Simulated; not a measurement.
Single points with r2SCAN, PAW, spin-restricted, at the geometries given.

Problem. Which of them gave these results: gap on the mesh 4.01 eV, pressure -6.0 GPa, largest force 1.21 eV/Å?
A.
BaZrO3 (500 eV, 4×4×4 mesh on the cell that ran, as a rule the primitive one, fermi-dirac 0.1 eV)
```
CELL_PARAMETERS angstrom
4.21853 0.00530 -0.01564
0.00530 4.31104 0.01442
-0.01564 0.01442 4.25296
ATOMIC_POSITIONS crystal
O 0.02466 0.52208 0.48174
O 0.48615 0.00055 0.51269
O 0.48758 0.47744 0.98814
Ba 0.99308 0.01971 0.01314
Zr 0.52711 0.51248 0.47814
```
B.
Cu2ReCl6 (500 eV, 6×6×6 mesh on the cell that ran, as a rule the primitive one, fermi-dirac 0.1 eV)
```
Re Cu Cl
1.0
     6.41348    0.00000    0.00000
    -3.20674    5.55425    0.00000
    -3.20674    1.85142    5.44141
Re Cu Cl
1 2 6
Direct
  0.50000 0.50000 0.50010
  0.76570 0.23430 0.29700
  0.23430 0.76570 0.70300
  0.37217 0.26833 0.25641
  0.73167 0.84743 0.25641
  0.15257 0.62783 0.25641
  0.62783 0.73167 0.74359
  0.26833 0.15257 0.74359
  0.84743 0.37217 0.74359
```
C.
HfGeF (500 eV, 10×10×5 mesh on the cell that ran, as a rule the primitive one, fermi-dirac 0.1 eV)
```
F Ge Hf
1.0
     3.39438    0.00000    0.00000
     0.00000    3.39438    0.00000
     0.00000    0.00000    7.54307
F Ge Hf
2 2 2
Direct
  0.00000 0.50000 0.61800
  0.50000 0.00000 0.38200
  0.00000 0.00000 0.00000
  0.50000 0.50000 0.00000
  0.00000 0.50000 0.26700
  0.50000 0.00000 0.73300
```

Solution. A. The others gave HfGeF: no gap, 14.6 GPa; Cu2ReCl6: no gap, -0.1 GPa.

Origins: HfGeF, a known structure type with other elements, at an estimated volume; Cu2ReCl6, a known structure type with other elements, at an estimated volume; BaZrO3, a known structure type with other elements, at an estimated volume. Caveats for one or more cells: many states at the Fermi level without spin polarisation, so a magnetic state may lie lower; the Fermi level lies in a narrow band between gaps, which spin or distortion may split; correlation that this level lacks may open a gap in such a compound; an odd or shifted mesh can miss the band edges, so this level's true gap may be smaller.

Run times: 3 timed runs behind this (inputs of 5 to 9 atoms) took 23 s to 2.5 min of wall time each, on one thread (processor not recorded). The program was a development build.
